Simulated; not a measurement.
**Y started on an Al site in wurtzite AlN, 96 atoms, charge 0**

All numbers come from an electronic-structure code (PAW, plane waves, no spin–orbit coupling) at the single k point (¼, ¼, ¼) without its symmetry partners. The atoms were relaxed with PBEsol in a fixed cell; other functionals are single points on those atoms unless said otherwise. The valence top and gap of the host come from its small cell on a dense mesh, with the band extrema sought between the mesh points, lined up by the mean potential, PBEsol gap 4.09 eV, HSE06 (atoms relaxed with HSE06) gap 5.54 eV.

Cell: a = 9.341 Å, b = 10.787 Å, c = 9.967 Å, α = 90.00°, β = 90.00°, γ = 90.00°.

Nearest atoms after relaxation, from the placed atom (for vacancies from the middle of the vacant sites): N at 2.14 Å, N at 2.14 Å, N at 2.15 Å, N at 2.20 Å, N at 2.94 Å, Al at 3.10 Å, Al at 3.11 Å, Al at 3.11 Å.

Chemical potentials μ are those of reference phases of the elements at zero temperature by the same functional (the usual solids, diamond for C, grey Sn, and the molecules H2, N2, O2, F2, Cl2, Br2 and S8).

| functional | E(defect) − E(host) − Σ nμ + q·E_VBM (eV) | monopole (eV) | alignment (eV) | formation energy at E_F = VBM (eV) | moment (μB) | wall time, shared host |
| --- | --- | --- | --- | --- | --- | --- |
| PBEsol | 1.28 | 0.00 | 0.00 | 1.28 | 0 (no spin) | 6.2 s on NVIDIA GB300 (relaxation) |

Question: Estimate the formation energy and moment that HSE06 (atoms relaxed with HSE06) gives on these atoms.

Answer: 1.37 eV at E_F = VBM, moment 0 (no spin).

HSE06 (atoms relaxed with HSE06) one-electron levels near the gap (the ten most localised at most), from the host's valence top:

| level (eV) | spin | filling | atoms sharing it | element of the atom with most weight |
| --- | --- | --- | --- | --- |
| -0.28 | both | 2.00 | 59.1 | spread |
| -0.24 | both | 2.00 | 42.5 | spread |
| -0.18 | both | 2.00 | 17.6 | N |
| -0.12 | both | 2.00 | 26.1 | N |
| 0.01 | both | 2.00 | 9.9 | N |

All elements are taken at their own reference at once; growth conditions shift these energies, within the limits that competing phases set.

One k point and a cell of this size can leave errors of several tenths of an eV in such numbers.
